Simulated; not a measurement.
# ScV3: from a trial structure to a relaxed crystal

Method: DFT PBE, scalar-relativistic, plane waves, PAW. Cutoff 420 eV, Γ-centred k mesh, Gaussian smearing, collinear spin, first started from parallel moments.

ScV3 was placed on the ReO3 structure type (Pm-3m, No. 221), with Sc in place of Re, V in place of O, at a guessed volume.

```yaml
crystal:
  lattice:
    - [4.18458, 0.00000, 0.00000]
    - [0.00000, 4.18458, 0.00000]
    - [0.00000, 0.00000, 4.18458]
  atoms:
    - { symbol: Sc, position: [0.00000, 0.00000, 0.00000] }
    - { symbol: V, position: [0.50000, 0.00000, 0.00000] }
    - { symbol: V, position: [0.00000, 0.50000, 0.00000] }
    - { symbol: V, position: [0.00000, 0.00000, 0.50000] }
```

Cell and atoms relax at zero pressure; the relaxation can't lower the symmetry of the start. After a coarse first stage the cell is made exact in the group found at 0.06 Å.

The zero of energy is the elements' standard structures at the same level; no fitted shifts are applied.

(1) What does it relax into?

(2) What are its volume, energy, gap and moment?

## Answers

(1) It keeps Pm-3m (No. 221). The result has the ReO3 structure. Conventional cell: a = 4.716 Å. Sc is coordinated by 6 V at 2.36 Å; around V lie 2 Sc at 2.36 Å.

```cif
data_structure
_symmetry_space_group_name_H-M 'Pm-3m'
_symmetry_Int_Tables_number 221
_cell_length_a 4.7164
_cell_length_b 4.7164
_cell_length_c 4.7164
_cell_angle_alpha 90.000
_cell_angle_beta 90.000
_cell_angle_gamma 90.000
_cell_volume 104.91
loop_
_atom_site_label
_atom_site_type_symbol
_atom_site_symmetry_multiplicity
_atom_site_Wyckoff_symbol
_atom_site_fract_x
_atom_site_fract_y
_atom_site_fract_z
_atom_site_occupancy
Sc1 Sc 1 a 0.00000 0.00000 0.00000 1
V1 V 3 d 0.50000 0.00000 0.00000 1
```

(2) The volume per atom is 26.23 Å³. The density is 3.13 g/cm³. The energy over the elements is 2.56 eV/atom. The gap on the 10×10×10 mesh is 0 eV (a metal) and the net moment per atom is 1.52 μB. The largest site moment is 1.55 μB.

The final run used a 10×10×10 mesh on its 4-atom cell and 0.10 eV smearing. The k mesh leaves about 4 meV/atom of noise in metals. A structure relaxed within its symmetry needn't be a true minimum.

Cost: 3 runs of about 3.6 core-minutes in all, on Intel Xeon Platinum 8259CL (Skylake/Cascade Lake) (shared hosts).